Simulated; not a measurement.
LaSi₂ in the ThSi2-type structure

**What was measured.** A printed reference work, data compilation, original work of 1971 reports, for a bulk crystal of LaSi2: lattice constant a 4.322 Å; lattice constant c 13.86 Å.

The results are compared with them further down.

The computed numbers are results of r²SCAN, scalar-relativistic (no spin polarisation) in a plane-wave PAW code at 500 eV, 10×10×10 k-mesh, Gaussian smearing of 0.05 eV; PAW files: the program's generated set soft_2.

Space group I4_1/amd:1 (No. 141). a = 4.368 Å, b = 4.368 Å, c = 13.735 Å, α = 90.00°, β = 90.00°, γ = 90.00°
| atom | site | symmetry | x | y | z |
| --- | --- | --- | --- | --- | --- |
| La | 4a | -4m2 | 0.0000 | 0.0000 | 0.0000 |
| Si | 8e | 2mm. | 0.0000 | 0.0000 | 0.4149 |

The compound is reported in the structure type of the start.

The cell above was scaled in volume, and shape and atoms were relaxed at each volume within its symmetry. Energies are counted from the cell above.

Cell and atoms are those of this level's equilibrium.

```csv
V (Å³/atom),ΔE (meV/atom),P from the stress (GPa)
20.960,9.44,3.59
21.397,2.30,1.70
21.834,0.00,0.00
22.270,1.95,-1.46
22.707,7.83,-2.82
23.362,23.10,-4.57
```

Question: Do the energies and the pressures agree? Compare −ΔE/ΔV between neighbouring points (1 meV/Å³ = 0.1602 GPa) with the mean of their pressures.

Answer: 
| interval (Å³/atom) | −ΔE/ΔV (GPa) | mean P (GPa) |
| --- | --- | --- |
| 20.96 to 21.40 | 2.6 | 2.6 |
| 21.40 to 21.83 | 0.8 | 0.9 |
| 21.83 to 22.27 | -0.7 | -0.7 |
| 22.27 to 22.71 | -2.2 | -2.1 |
| 22.71 to 23.36 | -3.7 | -3.7 |
They differ by 0.03 GPa at most.

Question: What do the two routes give for V0, B0 and B0′?

Answer: A third-order Birch–Murnaghan fit of the energies: V0 = 21.84 Å³/atom, B0 = 79 GPa, B0′ = 4.2. A polynomial of P in ln V, with B = −dP/d ln V at P = 0: V0 = 21.84 Å³/atom, B0 = 79 GPa, B0′ = 4.8. B0′ isn't converged to its last digit.

B0·V0 = 78.9 GPa × 21.84 Å³ = 10.76 eV/atom sets the scale: near the minimum ΔE ≈ ½ B0 V0 x², with x = V/V0 − 1, and a pressure of 0.8 GPa squeezes the volume by about 1 %. At the ends of the curve: x = −4.0 % predicts 8.8 meV/atom and the run gives 9.4; x = +7.0 % predicts 26.0 meV/atom and the run gives 23.1. Compression costs more and expansion less than the parabola says, since the crystal stiffens as it shrinks; B0′ measures that.

**Against experiment.** Against the measured lattice constant a of LaSi2, 4.322 Å (a printed reference work, data compilation, original work of 1971), the calculated 4.368 Å is off by +1.1 %. Measured lattice constant c of LaSi2: 13.86 Å (a printed reference work, data compilation, original work of 1971). This calculation gives 13.735 Å (-0.9 %). The calculation is for a static lattice, without zero-point motion or thermal expansion.

For elements this heavy, spin–orbit coupling would shift levels and gaps; it isn't included here. The run is a metal.

Wall times with 6 atoms in the input, where recorded: r2SCAN fixed-volume relaxation (5 runs), 65 to 81 s each; r2SCAN single point, 97 s. They ran on 4 threads of AMD EPYC 7R43 (Zen 3). Launch command: `dft run input.yaml --threads 4 --pin off --max-ram 8192MiB --backend cpu --events-out ev --progress --plain --runs-dir out`. The times give a sense of scale, and aren't a controlled comparison. The hosts were shared, so the times are rough. The program was a development build.
